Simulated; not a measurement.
# CrCl3 bilayer (AB) in a perpendicular field, part 3 of 5

Aim: how the CrCl3 bilayer (AB) screens a field along its normal, and what the field does to its bands. A positive field points along +c.

Plane-wave DFT, PBE+U-D4, built-in PAW (the session's first sound run).

So far, gap on the k-mesh (eV): step 2 (relaxing the slab) 2.45; step 3 (single point, field 0) 2.45; step 4 (single point, field 0.05 V/Å) 2.36; step 5 (atoms held, field -0.05 V/Å) 2.36.

## 6. Single point, field 0.1 V/Å

Contents of input.yaml:

```yaml
crystal:
  lattice:
    - [6.0226712797, 0.0, 0.0]
    - [-3.0113356398, 5.2157863268, 0.0]
    - [0.0, 0.0, 26.5201686883]
  atoms:
    - { symbol: Cl, position: [0.646563339, -0.0001926595, 0.3393643572], spin: -0.08 }
    - { symbol: Cl, position: [0.0001926595, 0.6467559985, 0.3393643572], spin: -0.08 }
    - { symbol: Cl, position: [0.3532440015, 0.353436661, 0.3393643572], spin: -0.08 }
    - { symbol: Cr, position: [0.3333333333, 0.6666666667, 0.3903557831], spin: 2.87 }
    - { symbol: Cr, position: [0.6666666667, 0.3333333333, 0.3902593936], spin: 2.87 }
    - { symbol: Cl, position: [0.352384067, 0.0003511611, 0.4409988411], spin: -0.07 }
    - { symbol: Cl, position: [-0.0003511611, 0.3520329059, 0.4409988411], spin: -0.07 }
    - { symbol: Cl, position: [0.6479670941, 0.647615933, 0.4409988411], spin: -0.07 }
    - { symbol: Cl, position: [0.3142825808, 0.3329821758, 0.5590011587], spin: 0.07 }
    - { symbol: Cl, position: [0.6670178242, 0.981300405, 0.5590011587], spin: 0.07 }
    - { symbol: Cl, position: [0.018699595, 0.6857174192, 0.5590011587], spin: 0.07 }
    - { symbol: Cr, position: [0.0, 0.0, 0.6097406049], spin: -2.87 }
    - { symbol: Cr, position: [0.3333333333, 0.6666666667, 0.6096442162], spin: -2.87 }
    - { symbol: Cl, position: [0.0201033166, 0.3335259892, 0.6606356428], spin: 0.08 }
    - { symbol: Cl, position: [0.6664740108, 0.6865773274, 0.6606356428], spin: 0.08 }
    - { symbol: Cl, position: [0.3134226726, 0.9798966834, 0.6606356428], spin: 0.08 }
magnetization:
  spin_polarized: true
kpoints:
  mp_grid: { grid: [12, 12, 1] }
  band_path:
    path: [[0, 0, 0], [0.5, 0, 0], [0.33333333, 0.33333333, 0], [0, 0, 0]]
    npoints: 16
hamiltonian:
  xc: pbe
  dispersion: d4
  hubbard: { sites: [{ species: Cr, l: d, u_eff: 4.0 }] }
scf:
  occupations: { method: fermi_dirac, width: 0.05 }
  convergence: { dr2_threshold: 1.0e-10 }
efield:
  axis: 3
  dipole_correction: true
  ramp_position: 0.9517
  ramp_width: 0.0965
  amplitude: 0.1
output:
  write_potential: true
  write_density: true
  volumetric_format: npy
```

Launch:

```console
dft run input.yaml --threads 4 --pin off --max-ram 12288MiB --backend cpu --events-out ev --progress --plain --runs-dir out
```

Numbers of over 12 decimals in the logs are rounded to 6 here.

The log of the run:

```text
[...]
Crystal: 16 atoms, lattice volume = 833.077 Å³
Basis set: ecut = 420 eV, 16223 PW (Γ)
Bands: 93, of which v1, the nominal top of the filled ones, is band 70 counted from 1 (69 counted from 0)
Symmetry: 3 space group operations
k-points: 26 of 144 (time reversal used)
[...]
Starting moments: Σ|m| = 12.38 μB on 16 of 16 sites
[...]
k-point 1 ↑: bands = [... 66 lower, -3.2379, -3.1907, -3.1393, -3.1124, -0.6104, -0.6059, -0.4094, -0.3838, ... 19 higher]
  k-point 2 ↑: bands = [... 66 lower, -3.3189, -3.2179, -3.1663, -3.0977, -0.6111, -0.5940, -0.4767, -0.3973, ... 19 higher]
  k-point 25 ↓: bands = [... 66 lower, -3.1997, -3.1926, -2.9639, -2.9581, -0.4576, -0.3864, -0.3749, -0.1914, ... 19 higher]
Occupation matrices written to <dir>
[key lines of the parts left out:]
SCF converged after 18 iterations
Magnetization: 0.0000 μB (70.0000 up, 70.0000 down)
Free energy (F): -26477.702029 eV
Fermi energy:    -1.778847 eV
Dipole field:    D = 0.030614 V/Å  (p = 0.140945 e·Å, saw-weighted, corrected)
```

The job ended after 7.1 min (4 threads of Arm Neoverse V1, shared host; peak memory 6.1 GiB).

The dipole is 0.141 e·Å, and the gap 2.273 eV.

## 7. Atoms held, field 0.2 V/Å

Edit input.yaml of step 6 so:

```diff
@@ -41,3 +41,3 @@
   ramp_width: 0.0965
-  amplitude: 0.1
+  amplitude: 0.2
 output:
```

The log of the run:

```text
[...]
Crystal: 16 atoms, lattice volume = 833.077 Å³
Basis set: ecut = 420 eV, 16223 PW (Γ)
Bands: 93, of which v1, the nominal top of the filled ones, is band 70 counted from 1 (69 counted from 0)
Symmetry: 3 space group operations
k-points: 26 of 144 (time reversal used)
[...]
Starting moments: Σ|m| = 12.38 μB on 16 of 16 sites
[...]
k-point 1 ↑: bands = [... 66 lower, -3.2176, -3.2067, -3.1448, -3.0917, -0.6987, -0.6942, -0.4978, -0.4722, ... 19 higher]
  k-point 2 ↑: bands = [... 66 lower, -3.2809, -3.1981, -3.1787, -3.1226, -0.6995, -0.6824, -0.5651, -0.4857, ... 19 higher]
  k-point 25 ↓: bands = [... 66 lower, -3.1165, -3.1112, -2.8742, -2.8701, -0.3704, -0.2990, -0.2876, -0.1038, ... 19 higher]
Occupation matrices written to <dir>
[key lines of the parts left out:]
SCF converged after 18 iterations
Magnetization: 0.0000 μB (70.0000 up, 70.0000 down)
Free energy (F): -26477.723173 eV
Fermi energy:    -1.778873 eV
Dipole field:    D = 0.061241 V/Å  (p = 0.281946 e·Å, saw-weighted, corrected)
```

The job ended after 7.1 min (4 threads; peak memory 6.1 GiB; 28 min of CPU time).

The dipole is 0.282 e·Å, and the gap 2.096 eV.

## 8. Atoms held, field 0.3 V/Å

Edit input.yaml of step 7 so:

```diff
@@ -39,6 +39,8 @@
   dipole_correction: true
-  ramp_position: 0.9517
-  ramp_width: 0.0965
-  amplitude: 0.2
+  ramp_position: 0.949
+  ramp_width: 0.1019
+  amplitude: 0.3
 output:
+  dos: { projected: true, e_range: [-6, 5] }
+  bader: true
   write_potential: true
@@ -46 +48,2 @@
   volumetric_format: npy
+  elf: true
```

The log of the run:

```text
[...]
Crystal: 16 atoms, lattice volume = 833.077 Å³
Basis set: ecut = 420 eV, 16223 PW (Γ)
Bands: 93, of which v1, the nominal top of the filled ones, is band 70 counted from 1 (69 counted from 0)
Symmetry: 3 space group operations
k-points: 26 of 144 (time reversal used)
[...]
Starting moments: Σ|m| = 12.38 μB on 16 of 16 sites
[...]
4     Cr      1.5880     0.0016     3.0972
     5     Cl     -0.5199     0.0005    -0.0350
     6     Cl     -0.5199     0.0005    -0.0350
     7     Cl     -0.5199     0.0005    -0.0350
[...]
12     Cr      1.5889     0.0016    -3.0973
    13     Cl     -0.5174     0.0005     0.0373
    14     Cl     -0.5174     0.0005     0.0373
    15     Cl     -0.5174     0.0005     0.0373
  estimated error of the sums over rays = 6.4e-4 e
[key lines of the parts left out:]
SCF converged after 18 iterations
Magnetization: 0.0000 μB (70.0000 up, 70.0000 down)
Free energy (F): -26477.758422 eV
Fermi energy:    -1.778036 eV
Dipole field:    D = 0.091892 V/Å  (p = 0.423061 e·Å, saw-weighted, corrected)
```

It took 7.4 min on 4 threads; peak memory 6.1 GiB; 29 min of CPU time.

The dipole is 0.423 e·Å, and the gap 1.918 eV.

## 9. Response, atoms held

This step: plane-wave DFT, PBE+U-D4, built-in PAW; response to a field along the normal, atoms held.

The dipoles give the slope, and the difference of two potentials shows where the field is screened.

This step gave:

- equivalent conductor thickness p/(ε₀AE): 8.119 Å
- distance between the outer atoms: 8.520 Å

The dipole of the cell by applied field:

| applied field (V/Å) | dipole of the cell (e·Å) |
| --- | --- |
| -0.050 | -0.0705 |
| 0.000 | 0 |
| 0.050 | 0.0705 |
| 0.100 | 0.141 |
| 0.200 | 0.282 |
| 0.300 | 0.423 |

Total moment against applied field:

```csv
applied field (V/Å),total moment (μB)
-0.050,-9.6e-11
0.000,0
0.050,9.6e-11
0.100,2.7e-10
0.200,1.6e-9
0.300,9.9e-9
```

Local field over the applied field, running mean. From the potentials at -0.05 and 0.05 V/Å; running mean over 2.5 Å. The local field over applied field by z:

| z (Å) | local field over applied field |
| --- | --- |
| 4.5 | 1.000 |
| 5.0 | 0.999 |
| 5.5 | 0.996 |
| 6.0 | 0.985 |
| 6.5 | 0.954 |
| 7.0 | 0.875 |
| 7.5 | 0.739 |
| 8.0 | 0.569 |
| 8.5 | 0.399 |
| 9.0 | 0.266 |
| 9.5 | 0.185 |
| 10.0 | 0.146 |
| 10.5 | 0.139 |
| 11.0 | 0.165 |
| 11.5 | 0.222 |
| 12.0 | 0.318 |
| 12.5 | 0.431 |
| 13.0 | 0.505 |
| 13.5 | 0.507 |
| 14.0 | 0.435 |
| 14.5 | 0.323 |
| 15.0 | 0.225 |
| 15.5 | 0.166 |
| 16.0 | 0.140 |
| 16.5 | 0.145 |
| 17.0 | 0.182 |
| 17.5 | 0.262 |
| 18.0 | 0.393 |
| 18.5 | 0.562 |
| 19.0 | 0.732 |
| 19.5 | 0.870 |
| 20.0 | 0.951 |
| 20.5 | 0.984 |
| 21.0 | 0.995 |
| 21.5 | 0.999 |
| 22.0 | 1.000 |

The induced electron density oscillates, so the rows of the table below give means over windows of 2.8 Å about each position, cut where the curve ends. Its maxima inside the range that stand out by 2 % of the span (Å: e/Å³ per V/Å): 8.1: 0.00364, 10.9: 0.00133, 14.0: 0.00326, 16.6: 0.00131. Its minima: 9.9: -0.00131, 12.5: -0.00326, 15.6: -0.00133, 18.4: -0.00364.

Electrons, planar mean, per unit field. The induced electron density by z; means over each step:

```
z (Å)  induced electron density (e/Å³ per V/Å)
 5.53                                   8.1e-5
 8.33                                  0.00165
11.13                                  -7.1e-4
13.93                                   7.7e-4
16.73                                  -5.4e-4
19.53                                 -0.00126
22.33                                  -5.0e-6
```

By hand: between -0.05 and 0.05 V/Å the dipole changes by 0.1409 e·Å, a slope of 1.409 e·Å²/V. A perfect conductor of thickness t has p = ε₀AEt, so t = 180.95 × 1.409 / 31.413 = 8.12 Å (e/ε₀ = 180.95 V·Å, A in Å²).

The induced dipole is that of a conductor 8.12 Å thick.

(Part 3 of 5 ends here.)

[Logs are printed without paths, hosts, clocks, repeated set-up lines and the standing remarks that a program may print on its own settings, such as how far it seeks lower states.]

[Hosts, paths, dates, database ids (printed as entryN), source tags and the programs' standing remarks are cut or masked in the printed files.]

[Maps of the electrostatic potential energy from the program leave out the sawtooth potential of an applied field or a dipole correction, so their vacuum need not be flat; planar profiles and work functions include it.]
